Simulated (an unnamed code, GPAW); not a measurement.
**Geometry or basis: what sets the conductance of a Li chain with an H atom bridging one bond**

Aim: the conductance of a Li chain with an H atom bridging one bond after relaxation, and whether geometry, basis or functional moves it most.

Calculated with GPAW 26.7.0 and the unnamed code; unnamed-code plane waves; relaxation of the junction with the lead ends held; PAW set soft_1, in the first sound run; inputs show where later runs differ.

**1. The structure**

The cell holds 13 atoms: 12 Li and 1 H. Cell: a = 9.000 Å, b = 9.000 Å, c = 35.600 Å, α = 90.0°, β = 90.0°, γ = 90.0°. Regions: left lead, 6 atoms (6 Li); channel, 1 atom (1 H); right lead, 6 atoms (6 Li). Vacuum lies along a and b. The structure is stacked along c, and the current runs across the ab planes.

**2. Relaxing the atoms**

Transmission follows bond lengths closely, so the atoms between the held lead ends are relaxed first, from a slightly shaken start that lets symmetry break.

input.yaml reads:

```yaml
crystal:
  lattice:
    - [9.0, 0.0, 0.0]
    - [0.0, 9.0, 0.0]
    - [0.0, 0.0, 35.6]
  atoms:
    - { symbol: Li, position: [0.5, 0.5, 0.0414325843] }
    - { symbol: Li, position: [0.5, 0.5, 0.1242977528] }
    - { symbol: Li, position: [0.5, 0.5, 0.2071629213] }
    - { symbol: Li, position: [0.5, 0.5, 0.2900280899] }
    - { symbol: Li, position: [0.5060891885, 0.4897388936, 0.3737006157] }
    - { symbol: Li, position: [0.5002321241, 0.5043941667, 0.4560833954] }
    - { symbol: H, position: [0.5669489241, 0.5001058125, 0.4995649752] }
    - { symbol: Li, position: [0.5019349497, 0.5014403562, 0.5439408657] }
    - { symbol: Li, position: [0.4991756539, 0.5023981356, 0.6277002663] }
    - { symbol: Li, position: [0.5, 0.5, 0.7099719101] }
    - { symbol: Li, position: [0.5, 0.5, 0.7928370787] }
    - { symbol: Li, position: [0.5, 0.5, 0.8757022472] }
    - { symbol: Li, position: [0.5, 0.5, 0.9585674157] }
kpoints:
  mp_grid: { grid: [1, 1, 2] }
hamiltonian:
  xc: pbe
  pseudopotentials: { kind: paw, paw: { folder: soft_1 } }
scf:
  occupations: { method: fermi_dirac, width: 0.1 }
relax:
  f_tol: 0.03
  max_steps: 80
  constraints: [{ sites: [0, 1, 2, 3, 9, 10, 11, 12] }]
```

Started as:

```bash
$ dft run input.yaml --threads 4 --pin off --max-ram 8192MiB --backend cpu --events-out ev --progress --plain --runs-dir out
```

Numbers of over 12 decimals in the logs are rounded to 6 here.

What it wrote:

```text
Engine: dft, x86_64-unknown-linux-gnu
Pseudopotentials: kind: paw
Pseudopotential: Li, paw, valence charge 3, recommended cutoff 420 eV (normal), soft_1/Li.paw
Pseudopotential: H, paw, valence charge 1, recommended cutoff 420 eV (normal), soft_1/H.paw
Functional definition: PBE
  parameter kappa = 0.804
  parameter beta = 0.066725
  exchange = pbe_x(kappa = kappa, mu = beta*pi^2/3)
  correlation = pbe_c(beta = beta)
Crystal: 13 atoms, lattice volume = 2883.600 Å³
Basis set: ecut = 420 eV, 56259 PW (Γ), exchange–correlation on 128×128×480 points (8 copies of the dense FFT grid, shifted against one another)
Bands: 32, of which v1, the nominal top of the filled ones, is band 19 counted from 1 (18 counted from 0)
Symmetry: 1 space group operations
Space group: P1 (ITA 1), of the structure as read, at distance tolerance 1.4e-4 Å
k-points: 2
Non-local potential: Li, projectors of the file, l = 0: 3, l = 1: 2, l = 2: 1
Non-local potential: H, projectors of the file, l = 0: 2, l = 1: 1
PAW form: soft (Blöchl's): semilocal exchange-correlation on the pseudo side does not see the compensation charge
PAW one-centre angular grid: Li, 110 points (default); XC on 96 Gauss nodes
PAW one-centre angular grid: H, 110 points (default); XC on 64 Gauss nodes
Initial density: superposition of atomic densities (neutral atoms: chi_scale 0, normalization atom)
Initial wavefunctions: pseudopotential atomic-orbital guess
Functional: x = pbe(κ = 0.804, μ = 0.219515), c = pbe(β = 0.066725)
SCF iter   1: F=—  HF=-2461.944415 eV  |F-HF|=—  |Δ(HF+E_count)|=         —  Δρ=8.81e-3  dr2=3.70e0  ethr=3.10e-3  ⟨swp⟩=16.5  Hψ=510  notcnv=0
preconditioner: auto → LDOS  [metal: Δε(μ)=0.244 eV  Ē_g=1.748 eV  σ=0.100 eV  W_gap=0.43  n_scr=102 (ndim 8)  ℏωp=2.3 eV  f_vac=0.493  D(μ)=8.58/eV (n_scr^D=20)  β→1.0]
SCF iter   2: F=—  HF=-2460.603057 eV  |F-HF|=—  |Δ(HF+E_count)|=    1.34e0  Δρ=3.04e-3  dr2=3.71e-1  ethr=3.10e-3  ⟨swp⟩=3.5  Hψ=161  notcnv=0
SCF iter   3: F=—  HF=-2460.598470 eV  |F-HF|=—  |Δ(HF+E_count)|=   4.59e-3  Δρ=6.51e-4  dr2=5.40e-2  ethr=1.00e-3  ⟨swp⟩=3.0  Hψ=123  notcnv=0
SCF iter   4: F=—  HF=-2460.607356 eV  |F-HF|=—  |Δ(HF+E_count)|=   8.89e-3  Δρ=2.12e-4  dr2=6.96e-3  ethr=1.46e-4  ⟨swp⟩=2.0  Hψ=120  notcnv=0
SCF iter   5: F=—  HF=-2460.608615 eV  |F-HF|=—  |Δ(HF+E_count)|=   1.26e-3  Δρ=1.07e-4  dr2=1.99e-3  ethr=1.88e-5  ⟨swp⟩=2.0  Hψ=78  notcnv=0
SCF iter   6: F=—  HF=-2460.608834 eV  |F-HF|=—  |Δ(HF+E_count)|=   2.19e-4  Δρ=5.00e-5  dr2=4.25e-4  ethr=5.38e-6  ⟨swp⟩=1.0  Hψ=64  notcnv=0
SCF iter   7: F=—  HF=-2460.608864 eV  |F-HF|=—  |Δ(HF+E_count)|=   2.95e-5  Δρ=2.81e-5  dr2=1.13e-4  ethr=1.15e-6  ⟨swp⟩=1.5  Hψ=65  notcnv=0
SCF iter   8: F=-2460.608886 eV  HF=-2460.608886 eV  |F-HF|=2.23e-7  |Δ(HF+E_count)|=   2.26e-5  Δρ=8.20e-6  dr2=7.20e-6  ethr=6.08e-8  ⟨swp⟩=3.5  Hψ=194  notcnv=0
SCF 1 converged in 8 iterations: F = -2460.608886 eV  dr2 = 7.20e-6
  greatest PAW one-centre occupation: 1.000 electrons in one spin orbital (limit 2), on the Li atom at site 5 (counted from 0), in its partial waves of l = 0
relax step   1: F+E_penalty+E_count = -2460.60888613 eV  Δ(F+E_penalty+E_count) = +0.000e0 eV  max|allowed force component| = 1.920e-1 eV/Å  Δτ_max = 0.0000 Å  (8 SCF iters, dr2 threshold 2.25e-5 eV, accepted)
Initial density: handed on by an earlier stage of this run
Initial wavefunctions: those handed on with the density
iter 1 solved again at ethr=5.08e-5 eV; its pass at ethr=3.10e-3 eV (dr2=1.88e-2 eV) is discarded
SCF iter   1: F=—  HF=-2460.636329 eV  |F-HF|=—  |Δ(HF+E_count)|=         —  Δρ=4.56e-4  dr2=1.18e-2  ethr=5.08e-5  ⟨swp⟩=2.5  Hψ=239  notcnv=0  defer=1
preconditioner: auto → LDOS  [metal: Δε(μ)=0.257 eV  Ē_g=2.183 eV  σ=0.100 eV  W_gap=0.44  n_scr=102 (ndim 8)  ℏωp=2.5 eV  f_vac=0.561  D(μ)=8.29/eV (n_scr^D=20)  β→1.0]
SCF iter   2: F=—  HF=-2460.639771 eV  |F-HF|=—  |Δ(HF+E_count)|=   3.44e-3  Δρ=1.56e-4  dr2=2.91e-3  ethr=3.19e-5  ⟨swp⟩=3.0  Hψ=101  notcnv=0
SCF iter   3: F=—  HF=-2460.640297 eV  |F-HF|=—  |Δ(HF+E_count)|=   5.27e-4  Δρ=6.15e-5  dr2=6.78e-4  ethr=7.88e-6  ⟨swp⟩=2.0  Hψ=78  notcnv=0
SCF iter   4: F=—  HF=-2460.640481 eV  |F-HF|=—  |Δ(HF+E_count)|=   1.84e-4  Δρ=2.96e-5  dr2=6.44e-5  ethr=1.83e-6  ⟨swp⟩=2.0  Hψ=66  notcnv=0
SCF iter   5: F=—  HF=-2460.640520 eV  |F-HF|=—  |Δ(HF+E_count)|=   3.90e-5  Δρ=1.20e-5  dr2=1.10e-5  ethr=1.74e-7  ⟨swp⟩=2.0  Hψ=84  notcnv=0
SCF iter   6: F=-2460.640527 eV  HF=-2460.640527 eV  |F-HF|=6.24e-8  |Δ(HF+E_count)|=   7.50e-6  Δρ=3.93e-6  dr2=1.49e-6  ethr=6.23e-9  ⟨swp⟩=5.5  Hψ=167  notcnv=0
SCF 2 converged in 6 iterations: F = -2460.640527 eV  dr2 = 1.49e-6
  greatest PAW one-centre occupation: 1.000 electrons in one spin orbital (limit 2), on the Li atom at site 7 (counted from 0), in its partial waves of l = 0
relax step   2: F+E_penalty+E_count = -2460.64052734 eV  Δ(F+E_penalty+E_count) = -3.164e-2 eV  max|allowed force component| = 1.188e-1 eV/Å  Δτ_max = 0.1237 Å  (6 SCF iters, dr2 threshold 2.30e-6 eV, accepted)
SCF iter   1: F=—  HF=-2460.661734 eV  |F-HF|=—  |Δ(HF+E_count)|=         —  Δρ=6.20e-4  dr2=5.55e-2  ethr=1.13e-3  ⟨swp⟩=9.5  Hψ=253  notcnv=0
preconditioner: auto → LDOS  [metal: Δε(μ)=0.259 eV  Ē_g=2.187 eV  σ=0.100 eV  W_gap=0.44  n_scr=102 (ndim 8)  ℏωp=2.5 eV  f_vac=0.561  D(μ)=8.21/eV (n_scr^D=12)  β→1.0]
SCF iter   2: F=—  HF=-2460.674290 eV  |F-HF|=—  |Δ(HF+E_count)|=   1.26e-2  Δρ=2.66e-4  dr2=1.67e-2  ethr=1.50e-4  ⟨swp⟩=2.0  Hψ=118  notcnv=0
SCF iter   3: F=—  HF=-2460.674865 eV  |F-HF|=—  |Δ(HF+E_count)|=   5.74e-4  Δρ=1.01e-4  dr2=1.75e-3  ethr=4.52e-5  ⟨swp⟩=1.0  Hψ=64  notcnv=0
SCF iter   4: F=—  HF=-2460.675272 eV  |F-HF|=—  |Δ(HF+E_count)|=   4.08e-4  Δρ=4.42e-5  dr2=2.29e-4  ethr=4.73e-6  ⟨swp⟩=2.0  Hψ=70  notcnv=0
SCF iter   5: F=—  HF=-2460.675448 eV  |F-HF|=—  |Δ(HF+E_count)|=   1.76e-4  Δρ=1.88e-5  dr2=3.04e-5  ethr=6.18e-7  ⟨swp⟩=2.0  Hψ=84  notcnv=0
SCF iter   6: F=—  HF=-2460.675516 eV  |F-HF|=—  |Δ(HF+E_count)|=   6.79e-5  Δρ=7.49e-6  dr2=9.34e-6  ethr=8.22e-8  ⟨swp⟩=2.0  Hψ=78  notcnv=0
SCF iter   7: F=—  HF=-2460.675519 eV  |F-HF|=—  |Δ(HF+E_count)|=   2.78e-6  Δρ=3.51e-6  dr2=8.78e-7  ethr=2.52e-8  ⟨swp⟩=2.0  Hψ=68  notcnv=0
SCF iter   8: F=—  HF=-2460.675519 eV  |F-HF|=—  |Δ(HF+E_count)|=   5.04e-7  Δρ=1.17e-6  dr2=2.09e-7  ethr=2.37e-9  ⟨swp⟩=2.5  Hψ=85  notcnv=0
SCF iter   9: F=-2460.675519 eV  HF=-2460.675519 eV  |F-HF|=2.92e-8  |Δ(HF+E_count)|=   5.34e-8  Δρ=4.32e-7  dr2=4.70e-8  ethr=2.70e-10  ⟨swp⟩=4.0  Hψ=150  notcnv=0
SCF 3 converged in 9 iterations: F = -2460.675519 eV  dr2 = 4.70e-8
relax step   3: F+E_penalty+E_count = -2460.67551919 eV  Δ(F+E_penalty+E_count) = -3.499e-2 eV  max|allowed force component| = 5.593e-2 eV/Å  Δτ_max = 0.1953 Å  (9 SCF iters, accepted)
[... from here on, the SCF cycles and remarks between the steps are left out ...]
relax step   4: F+E_penalty+E_count = -2460.70523324 eV  Δ(F+E_penalty+E_count) = -2.971e-2 eV  max|allowed force component| = 6.840e-2 eV/Å  Δτ_max = 0.1951 Å  (9 SCF iters, accepted)
relax step   5: F+E_penalty+E_count = -2460.73420744 eV  Δ(F+E_penalty+E_count) = -2.897e-2 eV  max|allowed force component| = 6.438e-2 eV/Å  Δτ_max = 0.1983 Å  (8 SCF iters, dr2 threshold 1.04e-6 eV, accepted)
relax step   6: F+E_penalty+E_count = -2460.75964265 eV  Δ(F+E_penalty+E_count) = -2.544e-2 eV  max|allowed force component| = 4.961e-2 eV/Å  Δτ_max = 0.1956 Å  (7 SCF iters, dr2 threshold 3.67e-6 eV, accepted)
relax step   7: F+E_penalty+E_count = -2460.77745578 eV  Δ(F+E_penalty+E_count) = -1.781e-2 eV  max|allowed force component| = 2.583e-2 eV/Å  Δτ_max = 0.1956 Å  (8 SCF iters, dr2 threshold 1.46e-6 eV, accepted)
relax step   8: F+E_penalty+E_count = -2460.77745591 eV  Δ(F+E_penalty+E_count) = -1.285e-7 eV  max|allowed force component| = 2.585e-2 eV/Å  Δτ_max = 0.0000 Å  (2 SCF iters, accepted)
relax step   9: F+E_penalty+E_count = -2460.78617056 eV  Δ(F+E_penalty+E_count) = -8.715e-3 eV  max|allowed force component| = 1.519e-2 eV/Å  Δτ_max = 0.1926 Å  (9 SCF iters, accepted)
relax step  10: F+E_penalty+E_count = -2460.79105141 eV  Δ(F+E_penalty+E_count) = -4.881e-3 eV  max|allowed force component| = 1.852e-2 eV/Å  Δτ_max = 0.1631 Å  (9 SCF iters, accepted)
SCF iter   1: F=—  HF=-2460.816377 eV  |F-HF|=—  |Δ(HF+E_count)|=         —  Δρ=1.86e-3  dr2=1.21e-1  ethr=2.16e-3  ⟨swp⟩=3.0  Hψ=171  notcnv=0
preconditioner: auto → LDOS  [metal: Δε(μ)=0.279 eV  Ē_g=2.205 eV  σ=0.100 eV  W_gap=0.46  n_scr=102 (ndim 8)  ℏωp=2.5 eV  f_vac=0.550  D(μ)=8.00/eV (n_scr^D=12)  β→1.0]
SCF iter   2: F=—  HF=-2460.799186 eV  |F-HF|=—  |Δ(HF+E_count)|=   1.72e-2  Δρ=4.64e-4  dr2=2.88e-2  ethr=3.27e-4  ⟨swp⟩=2.0  Hψ=118  notcnv=0
SCF iter   3: F=—  HF=-2460.795527 eV  |F-HF|=—  |Δ(HF+E_count)|=   3.66e-3  Δρ=7.24e-5  dr2=1.96e-3  ethr=7.77e-5  ⟨swp⟩=2.0  Hψ=66  notcnv=0
SCF iter   4: F=—  HF=-2460.795596 eV  |F-HF|=—  |Δ(HF+E_count)|=   6.95e-5  Δρ=3.51e-5  dr2=2.61e-4  ethr=5.31e-6  ⟨swp⟩=1.0  Hψ=64  notcnv=0
SCF iter   5: F=—  HF=-2460.795637 eV  |F-HF|=—  |Δ(HF+E_count)|=   4.09e-5  Δρ=1.14e-5  dr2=2.32e-5  ethr=7.05e-7  ⟨swp⟩=2.0  Hψ=70  notcnv=0
SCF iter   6: F=—  HF=-2460.795692 eV  |F-HF|=—  |Δ(HF+E_count)|=   5.45e-5  Δρ=6.94e-6  dr2=4.16e-6  ethr=6.27e-8  ⟨swp⟩=2.0  Hψ=80  notcnv=0
SCF iter   7: F=—  HF=-2460.795694 eV  |F-HF|=—  |Δ(HF+E_count)|=   2.40e-6  Δρ=2.94e-6  dr2=2.02e-6  ethr=1.12e-8  ⟨swp⟩=2.0  Hψ=76  notcnv=0
SCF iter   8: F=-2460.795694 eV  HF=-2460.795694 eV  |F-HF|=2.45e-8  |Δ(HF+E_count)|=   9.30e-8  Δρ=7.04e-7  dr2=4.58e-8  ethr=2.70e-10  ⟨swp⟩=4.0  Hψ=203  notcnv=0
SCF 11 converged in 8 iterations: F = -2460.795694 eV  dr2 = 4.58e-8
relax step  11: F+E_penalty+E_count = -2460.79569403 eV  Δ(F+E_penalty+E_count) = -4.643e-3 eV  max|allowed force component| = 2.321e-2 eV/Å  Δτ_max = 0.1913 Å  (8 SCF iters, accepted)
SCF converged after 8 iterations
Free energy (F): -2460.795694 eV
Harris-Foulkes:  -2460.795694 eV  (|F-HF|=2.45e-8)
Internal energy: -2460.532454 eV  (E = F + TS)
E sigma→0 (E₀):  -2460.664074 eV
Entropy (-TS):   -0.263240 eV (-20.249 meV/atom)
Fermi energy:    -2.752720 eV
--- Per-component energies (eV) ---
  E_band       = -1263.794740
  E_kinetic    = 185.710162
  E_local      = -2850.730612  (includes V_loc(G=0)·N_el)
  E_nonlocal   = -239.693562
  E_hartree    = 982.442750
  E_xc         = -92.599138
  E_vxc        = -118.801256  (∫ρ·V_xc dr)
  E_paw        = -286.934938  (= ΣΔE_a)
  E_vpaw       = -205.166499  (= ΣTr[D̂ρ^β])
  E_aug_tail   = 0.002153  (compensation charges beyond the density's cutoff)
  E_ewald      = -158.729269
  E_smearing   = -0.263240  (= −TS)
  E_closure    = 0.000000  (closes the sum)
  Σ components = -2460.795694   (vs F -2460.795694, Δ=0.00e0)
--- Forces (eV/Å), atoms counted from 1 ---
  atom   1  Li    -0.00006444    -0.00009445     0.00735267
  atom   2  Li     0.00108265     0.00406177    -0.00939738
  atom   3  Li    -0.00726347    -0.02289180     0.02071236
  atom   4  Li     0.01330163     0.02460852     0.17697022
  atom   5  Li     0.00291938     0.00194504    -0.00580048
  atom   6  Li    -0.01045225     0.00530496     0.02321192
  atom   7  H     -0.00676699    -0.01099527    -0.00989412
  atom   8  Li    -0.00740985    -0.00336800    -0.01618873
  atom   9  Li     0.00617237     0.00072710     0.00542802
  atom  10  Li     0.02633813    -0.00173074    -0.17417592
  atom  11  Li    -0.02157805     0.00300103    -0.02043257
  atom  12  Li     0.00372252    -0.00056498     0.00961049
  atom  13  Li    -0.00009801    -0.00003975    -0.00738887
  max |Σ_I F_I| component: 9.64e-5 eV/Å
--- Relaxed structure (11 steps of the walk, 11 accepted, 0 SCFs on fresh bases) ---
  F+E_penalty+E_count = -2460.79569403 eV   max|allowed force component| = 2.321e-2 eV/Å
  atoms:
    - { symbol: Li, position: [0.5, 0.5, 0.041433] }
    - { symbol: Li, position: [0.5, 0.5, 0.124298] }
    - { symbol: Li, position: [0.5, 0.5, 0.207163] }
    - { symbol: Li, position: [0.5, 0.5, 0.2900280899] }
    - { symbol: Li, position: [0.457059, 0.345211, 0.368332] }
    - { symbol: Li, position: [0.516515, 0.477049, 0.451353] }
    - { symbol: H, position: [0.525337, 0.506485, 0.498547] }
    - { symbol: Li, position: [0.496895, 0.510718, 0.545734] }
    - { symbol: Li, position: [0.355659, 0.521822, 0.629374] }
    - { symbol: Li, position: [0.5, 0.5, 0.709972] }
    - { symbol: Li, position: [0.5, 0.5, 0.7928370787] }
    - { symbol: Li, position: [0.5, 0.5, 0.875702] }
    - { symbol: Li, position: [0.5, 0.5, 0.958567] }
```

The job ended after 26 s (4 threads of Intel Xeon Platinum 8559C (Emerald Rapids), shared host; peak memory 1.8 GiB; 89 s of CPU time).

Relaxation path:

| step | energy less that of the first step (eV) | largest force component (eV/Å) |
| --- | --- | --- |
| 1 | 0.0000 | 0.1920 |
| 2 | -0.0316 | 0.1188 |
| 3 | -0.0666 | 0.0559 |
| 4 | -0.0963 | 0.0684 |
| 5 | -0.1253 | 0.0644 |
| 6 | -0.1508 | 0.0496 |
| 7 | -0.1686 | 0.0258 |
| 8 | -0.1686 | 0.0258 |
| 9 | -0.1773 | 0.0152 |
| 10 | -0.1822 | 0.0185 |
| 11 | -0.1868 | 0.0232 |

The atoms that moved most (Å):

| atom | dx | dy | dz | length |
| --- | --- | --- | --- | --- |
| Li5 | -0.441 | -1.301 | -0.191 | 1.387 |
| Li9 | -1.292 | 0.175 | 0.060 | 1.305 |
| H7 | -0.375 | 0.057 | -0.036 | 0.381 |
| Li6 | 0.147 | -0.246 | -0.168 | 0.332 |
| Li8 | -0.045 | 0.084 | 0.064 | 0.114 |

This step gave:

* free energy: -2460.7957 eV
* smearing term TS: 0.2632 eV
* symmetry operations: 1

The relaxation lowered the energy of the cell by 0.187 eV.

[end of part 1 of 4]

[Logs are printed without paths, hosts, clocks, repeated set-up lines and the standing remarks that a program may print on its own settings, such as how far it seeks lower states.]

[Hosts, paths, dates, database ids (printed as entryN), source tags and the programs' standing remarks are cut or masked in the printed files.]
